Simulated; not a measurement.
# Al4SbN3 (ordering on zincblende) by several functionals

All numbers come from an electronic-structure code. Values at 0 K without nuclear motion; no magnetic order is allowed, and the phase may be a hypothetical one.

Structure: an ordered 8-atom cell of Al4SbN3 on the zincblende lattice (P-4m2), at its r2SCAN minimum. It is tetragonal, P-4m2 (No. 115); conventional cell a = 3.092 Å, c = 11.978 Å, 14.32 Å³ an atom. Around N lie 4 Al at 1.89 Å; around Al lie 4 N at 1.89 Å; around Al lie 2 N at 1.89 Å and 2 Sb at 3.13 Å; around Sb lie 4 Sb at 3.09 Å and 4 Al at 3.13 Å.

Relaxed lattice by functional, symmetry kept:
```json
{"functional": "PBE", "k mesh": "8×8×4", "a (Å)": "3.132", "c (Å)": "11.876", "volume (Å³/atom)": "14.56"}
{"functional": "r2SCAN", "k mesh": "8×8×2", "a (Å)": "3.092", "c (Å)": "11.978", "volume (Å³/atom)": "14.32"}
```

Gaps on the r2SCAN cell, each the least over its mesh and the special points:

| level | k mesh | gap (eV) | kind | edges | least direct gap (eV) | rough cost |
| --- | --- | --- | --- | --- | --- | --- |
| PBE | 8×8×2 | none (overlap 2.20) | – | – | – | 11 core-seconds |
| PBE+SOC | 8×8×2 | none (overlap 2.17) | – | – | – | 50 core-seconds |
| r2SCAN | 8×8×2 | none (overlap 2.27) | – | – | – | 16 core-seconds |

All runs use a smearing of 0.02 eV.
Wave cutoffs: 420 eV, 500 eV (r2SCAN).
Points off the special ones are mesh points or PBE's searched band edges, reused at the other levels.
Costs come from shared machines and give only the order; PBE's includes the band path. The runs had 4 threads of Intel(R) Xeon(R) 6975P-C (Granite Rapids), with other jobs on the host.

r2SCAN gives no gap: the lowest nominally empty band dips 2.27 eV below the top of the last filled one (its bottom at M, the top at M–Γ (0.80 of the way from M)), so the cell is a metal or semimetal at this level. PBE+SOC gives no gap: the lowest nominally empty band dips 2.17 eV below the top of the last filled one (its bottom at M, the top at M–Γ (0.80 of the way from M)), so the cell is a metal or semimetal at this level.

No level opens a gap, but no hybrid is among them, and semilocal functionals can close a real gap.

Only the levels marked +SOC include spin-orbit coupling.
